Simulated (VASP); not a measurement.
# KBr3 (P4/mmm) in VASP: notebook

The runs below take KBr3 through single point, with PBE.

All numbers are computed with VASP 6.6.1; they aren't measurements. Logs are shortened: lines on timing, memory, paths and dates and some standing lists are left out, and cuts for length are marked.

### 1 The cell of the first run

Symmetry: P4/mmm, No. 123, tetragonal system. The conventional cell has a = 5.443 Å, b = 5.443 Å, c = 11.033 Å, α = 90.00°, β = 90.00°, γ = 90.00°. Around K (site symmetry 4/mmm) lie 2 Br at 2.96 Å. Br (site symmetry 4/mmm) has 2 Br at 2.55 Å as nearest neighbours. Around Br (site symmetry 4mm) lie 1 Br at 2.55 Å.

The cell was built by a generator and needn't be a form met in nature.

### 2 Single point, PBE (random cell by space group and Wyckoff sites (P4/mmm, No. 123))

INCAR reads:

```
PREC = Accurate ; ENCUT = 520
EDIFF = 1E-6 ; ISMEAR = 0
SIGMA = 0.1 ; LREAL = False
LASPH = True ; NELM = 100
ALGO = Normal ; ISIF = 2
LWAVE = False ; LCHARG = False
GGA = PE ; NBANDS = 23
```

KPOINTS reads:

```
regular mesh
0
Gamma
  4 4 2
```

POSCAR reads:

```
KBr3
1.0
    5.4426647893      0.0000000000      0.0000000000
    0.0000000000      5.4426647893      0.0000000000
    0.0000000000      0.0000000000     11.0333716895
K Br
1 3
Direct
    0.0000000000      0.0000000000      0.5000000000
    0.0000000000      0.0000000000      0.0000000000
    0.0000000000      0.0000000000      0.2313357447
    0.0000000000      0.0000000000      0.7686642553
```

Potentials or basis: VASP PAW PBE potentials, release 64 (K_sv, Br).

Command:

```sh
$ cat potpaw_PBE.64/K_sv/POTCAR potpaw_PBE.64/Br/POTCAR > POTCAR
$ mpirun -np 1 vasp_std > vasp.out
```

OUTCAR:

```text
PREC = Accurate
   ENCUT = 520
   EDIFF = 1E-6
   ISMEAR = 0
   LREAL = False
   LASPH = True
   NELM = 100
   ISIF = 2
   GGA = PE

 ion  position               nearest neighbor table
   1  0.000  0.000  0.500-   3 2.96   4 2.96
   2  0.000  0.000  0.000-   3 2.55   4 2.55
   3  0.000  0.000  0.231-   2 2.55   1 2.96
   4  0.000  0.000  0.769-   2 2.55   1 2.96

  LATTYP: Found a simple tetragonal cell.
 ALAT       =     5.4426647893
 C/A-ratio  =     2.0272002992

  Lattice vectors:

 A1 = (   5.4426647893,   0.0000000000,   0.0000000000)
 A2 = (   0.0000000000,   5.4426647893,   0.0000000000)
 A3 = (   0.0000000000,   0.0000000000,  11.0333716895)

Analysis of symmetry for initial positions (statically):
=====================================================================
 Subroutine PRICEL returns:
 Original cell was already a primitive cell.

 Routine SETGRP: Setting up the symmetry group for a
 simple tetragonal supercell.

 Subroutine GETGRP returns: Found 16 space group operations
 (whereof 16 operations were pure point group operations)
 out of a pool of 16 trial point group operations.

The static configuration has the point symmetry D_4h.

Analysis of symmetry for dynamics (positions and initial velocities):
=====================================================================
 Subroutine PRICEL returns:
 Original cell was already a primitive cell.

 Routine SETGRP: Setting up the symmetry group for a
 simple tetragonal supercell.

 Subroutine GETGRP returns: Found 16 space group operations
 (whereof 16 operations were pure point group operations)
 out of a pool of 16 trial point group operations.

The dynamic configuration has the point symmetry D_4h.

 Subroutine INISYM returns: Found 16 space group operations
 (whereof 16 operations are pure point group operations),
 and found     1 'primitive' translations

----------------------------------------------------------------------------------------

                                     Primitive cell

  volume of cell :     326.8372

  direct lattice vectors                    reciprocal lattice vectors
     5.442664789  0.000000000  0.000000000     0.183733527  0.000000000  0.000000000
     0.000000000  5.442664789  0.000000000     0.000000000  0.183733527  0.000000000
     0.000000000  0.000000000 11.033371689     0.000000000  0.000000000  0.090634126

  length of vectors
     5.442664789  5.442664789 11.033371689     0.183733527  0.183733527  0.090634126

  position of ions in fractional coordinates (direct lattice)
     0.000000000  0.000000000  0.500000000
     0.000000000  0.000000000  0.000000000
     0.000000000  0.000000000  0.231335745
     0.000000000  0.000000000  0.768664255

  ion indices of the primitive-cell ions
   primitive index   ion index
                 1           1
                 2           2
                 3           3
                 4           4

----------------------------------------------------------------------------------------

 KPOINTS: regular mesh

Automatic generation of k-mesh.
 Grid dimensions read from file:
 generate k-points for:    4    4    2

 Generating k-lattice:

  Cartesian coordinates                     Fractional coordinates (reciprocal lattice)
     0.045933382  0.000000000  0.000000000     0.250000000  0.000000000  0.000000000
     0.000000000  0.045933382  0.000000000     0.000000000  0.250000000  0.000000000
     0.000000000  0.000000000  0.045317063     0.000000000  0.000000000  0.500000000

  Length of vectors
     0.045933382  0.045933382  0.045317063

  Shift w.r.t. Gamma in fractional coordinates (k-lattice)
     0.000000000  0.000000000  0.000000000

 Subroutine IBZKPT returns following result:
 ===========================================

 Found     12 irreducible k-points:

 Following reciprocal coordinates:
            Coordinates               Weight
  0.000000  0.000000  0.000000      1.000000
  0.250000  0.000000  0.000000      4.000000
  0.500000  0.000000  0.000000      2.000000
  0.250000  0.250000  0.000000      4.000000
  0.500000  0.250000  0.000000      4.000000
  0.500000  0.500000  0.000000      1.000000
  0.000000  0.000000  0.500000      1.000000
  0.250000  0.000000  0.500000      4.000000
  0.500000  0.000000  0.500000      2.000000
  0.250000  0.250000  0.500000      4.000000
  0.500000  0.250000  0.500000      4.000000
  0.500000  0.500000  0.500000      1.000000
   k-points           NKPTS =     12   k-points in BZ     NKDIM =     12   number of bands    NBANDS=     23
   number of dos      NEDOS =    301   number of ions     NIONS =      4
   total plane-waves  NPLWV = 134400
   dimension x,y,z NGX =    40 NGY =   40 NGZ =   84
   dimension x,y,z NGXF=    80 NGYF=   80 NGZF=  168
   ions per type =               1   3
   NGX,Y,Z   is equivalent  to a cutoff of  12.22, 12.22, 12.66 a.u.
   NGXF,Y,Z  is equivalent  to a cutoff of  24.44, 24.44, 25.31 a.u.
 SYSTEM =  unknown system
   PREC   = accura    normal or accurate (medium, high low for compatibility)
   ISTART =      0    job   : 0-new  1-cont  2-samecut
   ICHARG =      2    charge: 1-file 2-atom 10-const
   ISPIN  =      1    spin polarized calculation?
   LNONCOLLINEAR =      F non collinear calculations
   LSORBIT =      F    spin-orbit coupling
   LASPH  =      T    aspherical Exc in radial PAW
   ENCUT  =  520.0 eV  38.22 Ry    6.18 a.u.  10.12 10.12 20.51*2*pi/ulx,y,z
   NELM   =    100;   NELMIN=  2; NELMDL= -5     # of ELM steps
   EDIFF  = 0.1E-05   stopping-criterion for ELM
   LREAL  =      F    real-space projection
   EDIFFG = 0.1E-04   stopping-criterion for IOM
   NSW    =      0    number of steps for IOM
   IBRION =     -1    ionic relax: 0-MD 1-quasi-New 2-CG
   NFREE  =      0    steps in history (QN), initial steepest desc. (CG)
   ISIF   =      2    stress and relaxation
   ISYM   =      2    0-nonsym 1-usesym 2-fastsym
   POTIM  = 0.5000    time-step for ionic-motion
   TEBEG  =    0.0;   TEEND  =   0.0 temperature during run
   PSTRESS=    0.0 pullay stress
   NELECT =      30.0000    total number of electrons
   NUPDOWN=      -1.0000    fix difference up-down
   EMIN   =  10.00;   EMAX   =-10.00  energy-range for DOS
   EFERMI =   0.00;   METHOD = LEGACY
   ISMEAR =     0;   SIGMA  =   0.10  broadening in eV -4-tet -1-fermi 0-gaus
   EFERMI_NEDOS =   21; number of points for ismear=-14 and -15
   IALGO  =     38    algorithm
   IMIX   =      4    mixing-type and parameters
     AMIX     =   0.40;   BMIX     =  1.00
     AMIX_MAG =   1.60;   BMIX_MAG =  1.00
  volume/ion in A,a.u.               =      81.71       551.40
  Fermi-wavevector in a.u.,A,eV,Ry     =   0.738479  1.395523  7.419953  0.545351
  Thomas-Fermi vector in A             =   1.832411
   LORBIT       =      0    0 simple, 1 ext, 2 COOP (PROOUT), +10 PAW based schemes
   GGA     = PE    functional components
   LHFCALC =     F    Hartree Fock is set to
   AEXX    =    0.0000 exact exchange contribution
   IVDW    =     0    specifies the selected vdW correction
   LEPSILON=     F    determine dielectric tensor
   LRPA    =     F    only Hartree local field effects (RPA)
 non-spin polarized calculation
 Gauss-broadening in eV      SIGMA  =   0.10
  energy-cutoff  :      520.00
  volume of cell :      326.84
 maximum number of plane-waves:      8828
   NGX = 21   NGY = 21   NGZ = 41

 number of electron      30.0000003 magnetization

 Free energy of the ion-electron system (eV)
  ---------------------------------------------------
  ext. energy  EPLUGINS =         0.00000000
  ---------------------------------------------------
  free energy    TOTEN  =        -8.28401047 eV

  energy without entropy =       -8.28401047  energy(sigma->0) =       -8.28401047

 E-fermi :  -2.8800     XC(G=0):  -4.4459

 val. band max:       -3.4206386892   @ k =   0.5000   0.0000   0.0000
 cond. band min:      -1.7871428441   @ k =   0.0000   0.0000   0.5000
 fundamental gap:      1.6334958451
 Fermi energy:        -2.8800373736

 k-point     1 :       0.0000    0.0000    0.0000
  band No.  band energies     occupation
      1     -33.9345      2.00000
      2     -17.8927      2.00000
      3     -17.6347      2.00000
      4     -17.4604      2.00000
      5     -17.4604      2.00000
      6     -16.5433      2.00000
[... 15 lines left out ...]
     22       3.3068      0.00000
     23       3.5173      0.00000

 k-point     2 :       0.2500    0.0000    0.0000
  band No.  band energies     occupation
      1     -33.9344      2.00000
      2     -17.8910      2.00000
      3     -17.6339      2.00000
      4     -17.4632      2.00000
      5     -17.4602      2.00000
      6     -16.5420      2.00000
[... 15 lines left out ...]
     22       3.0942      0.00000
     23       3.3475      0.00000

 k-point     3 :       0.5000    0.0000    0.0000
  band No.  band energies     occupation
      1     -33.9344      2.00000
      2     -17.8892      2.00000
      3     -17.6332      2.00000
      4     -17.4660      2.00000
      5     -17.4600      2.00000
      6     -16.5407      2.00000
[... 15 lines left out ...]
     22       3.3849      0.00000
     23       3.3917      0.00000
[... 183 lines left out ...]
 k-point    11 :       0.5000    0.2500    0.5000
  band No.  band energies     occupation
      1     -33.9343      2.00000
      2     -17.9991      2.00000
      3     -17.4657      2.00000
      4     -17.4627      2.00000
      5     -17.3503      2.00000
      6     -16.8351      2.00000
[... 15 lines left out ...]
     22       3.2645      0.00000
     23       3.5131      0.00000

 k-point    12 :       0.5000    0.5000    0.5000
  band No.  band energies     occupation
      1     -33.9343      2.00000
      2     -17.9976      2.00000
      3     -17.4655      2.00000
      4     -17.4655      2.00000
      5     -17.3498      2.00000
      6     -16.8333      2.00000
[... 15 lines left out ...]
     22       2.8185      0.00000
     23       3.0899      0.00000

------------------------ aborting loop because EDIFF is reached ----------------------------------------

  FORCE on cell =-STRESS in cart. coord.  units (eV):
  Direction    XX          YY          ZZ          XY          YZ          ZX
  --------------------------------------------------------------------------------------
  -------------------------------------------------------------------------------------
  Total        0.5061574      0.5061574     -0.3461592      0.0000000      0.0000000     -0.0000000
  in kB        2.4812169      2.4812169     -1.6968953      0.0000000      0.0000000     -0.0000000
  external PRESSURE =       1.0885128 kB  Pullay stress =       0.0000000 kB

 VOLUME and BASIS-vectors are now :
 -----------------------------------------------------------------------------
  energy-cutoff  :      520.00
  volume of cell :      326.84
      direct lattice vectors                 reciprocal lattice vectors
     5.442664789  0.000000000  0.000000000     0.183733527  0.000000000  0.000000000
     0.000000000  5.442664789  0.000000000     0.000000000  0.183733527  0.000000000
     0.000000000  0.000000000 11.033371689     0.000000000  0.000000000  0.090634126

 POSITION                                       TOTAL-FORCE (eV/Angst)
 -----------------------------------------------------------------------------------
      0.00000      0.00000      5.51669         0.000000     -0.000000      0.000000
      0.00000      0.00000      0.00000         0.000000     -0.000000      0.000000
      0.00000      0.00000      2.55241         0.000000      0.000000     -0.001077
      0.00000      0.00000      8.48096        -0.000000      0.000000      0.001077
 -----------------------------------------------------------------------------------
    total drift:                               -0.000000     -0.000000      0.000000

  FREE ENERGIE OF THE ION-ELECTRON SYSTEM (eV)
  ---------------------------------------------------
  free  energy   TOTEN  =        -8.2840104685 eV

  energy  without entropy=       -8.2840104685  energy(sigma->0) =       -8.28401047
```

It took 80 s on 1 thread of Intel Xeon Platinum 8488C (Sapphire Rapids), shared host; peak memory 0.36 GiB.

What came out:

```
Free energy            : -8.2840 eV
Pressure               : 0.1 GPa
Band gap on the k mesh : 1.63 eV, indirect (least direct gap 1.67 eV)
```

Stress tensor (GPa, compression positive):
```
 0.25  0.00  0.00
 0.00  0.25  0.00
 0.00  0.00 -0.17
```

Levels at points of the mesh, in eV from the valence-band top:
```tsv
k point	band 12	band 13	band 14	band 15	band 16	band 17	band 18	band 19
(0.00, 0.00, 0.00)	-1.01	-1.01	-0.01	-0.01	2.32	2.62	5.27	5.32
(0.50, 0.00, 0.00)	-1.18	-0.99	-0.14	0.00	2.36	3.75	4.16	5.77
(0.50, 0.50, 0.00)	-1.15	-1.15	-0.12	-0.12	2.39	4.68	5.08	5.08
(0.00, 0.00, 0.50)	-0.98	-0.98	-0.04	-0.04	1.63	2.98	4.83	5.32
(0.50, 0.00, 0.50)	-1.15	-0.96	-0.16	-0.03	1.84	3.92	4.12	5.87
(0.50, 0.50, 0.50)	-1.13	-1.13	-0.14	-0.14	1.92	4.69	5.03	5.03
```

A k mesh can miss the band edges.

### 3 Single point, PBE (random cell by space group and Wyckoff sites (P4/mmm, No. 123))

INCAR reads:

```
  ALGO = Normal
  EDIFF = 1E-6
  ENCUT = 520
  GGA = PE
  ISIF = 2
  ISMEAR = 0
  LASPH = T
  LCHARG = F
  LREAL = F
  LWAVE = F
  NBANDS = 23
  NELM = 100
  PREC = Accurate
  SIGMA = 0.1
```

KPOINTS reads:

```
k-points
0
Gamma
  4 4 2
```

POSCAR reads:

```
KBr3
1.0
    4.1387611300      0.0000000000      0.0000000000
    0.0000000000      4.1387611300      0.0000000000
    0.0000000000      0.0000000000      7.7497318200
K Br
1 3
Direct
    0.0000000000      0.0000000000      0.5000000000
    0.0000000000      0.0000000000      0.0000000000
    0.0000000000      0.0000000000      0.2203962700
    0.0000000000      0.0000000000      0.7796037300
```

Potentials or basis: VASP PAW PBE potentials, release 64 (K_sv, Br).

Command:

```sh
$ cat potpaw_PBE.64/K_sv/POTCAR potpaw_PBE.64/Br/POTCAR > POTCAR
$ mpirun -np 1 vasp_std > vasp.out
```

Wall time 21 s (1 thread of Intel Xeon Platinum 8488C (Sapphire Rapids), shared host); peak memory 0.24 GiB.

It converged, with:

```yaml
Free_energy: 17.9284 eV
Pressure: 74.4 GPa
Largest_force: 34.108 eV/Å
Band_gap_on_the_k_mesh: none (metal or under the smearing width)
```

Forces in eV/Å, atoms in the order of the input:
```
K     0.000   0.000   0.000
Br    0.000   0.000   0.000
Br    0.000   0.000  34.108
Br    0.000   0.000 -34.108
```

Stress tensor (GPa, compression positive):
```
  0.81   0.00   0.00
  0.00   0.81   0.00
  0.00   0.00 221.48
```

Levels at points of the mesh, in eV from the Fermi level:
```tsv
k point	band 11	band 12	band 13	band 14	band 15	band 16	band 17	band 18	band 19	band 20
(0.00, 0.00, 0.00)	-6.40	-6.40	-2.20	-1.84	-1.84	-0.76	1.07	2.11	2.31	4.01
(0.50, 0.00, 0.00)	-7.18	-6.33	-2.80	-1.77	-1.74	1.06	2.31	2.72	2.99	4.20
(0.50, 0.50, 0.00)	-7.05	-7.05	-2.58	-2.58	-1.59	0.71	2.88	3.08	3.08	3.50
(0.00, 0.00, 0.50)	-6.13	-6.13	-2.40	-2.40	-1.16	-0.75	1.82	2.63	2.75	3.69
(0.50, 0.00, 0.50)	-6.90	-6.05	-3.29	-2.31	-0.07	1.38	1.76	2.68	3.83	4.58
(0.50, 0.50, 0.50)	-6.76	-6.76	-3.12	-3.12	0.55	1.19	1.48	3.77	3.77	5.20
```

Caveat: the k mesh is coarse (spacing up to 0.41 Å⁻¹), so the values aren't converged; the pressure on the cell as given is tens of GPa; forces of over 1 eV/Å show positions far from the minimum, so gaps and moduli don't describe the material at rest.
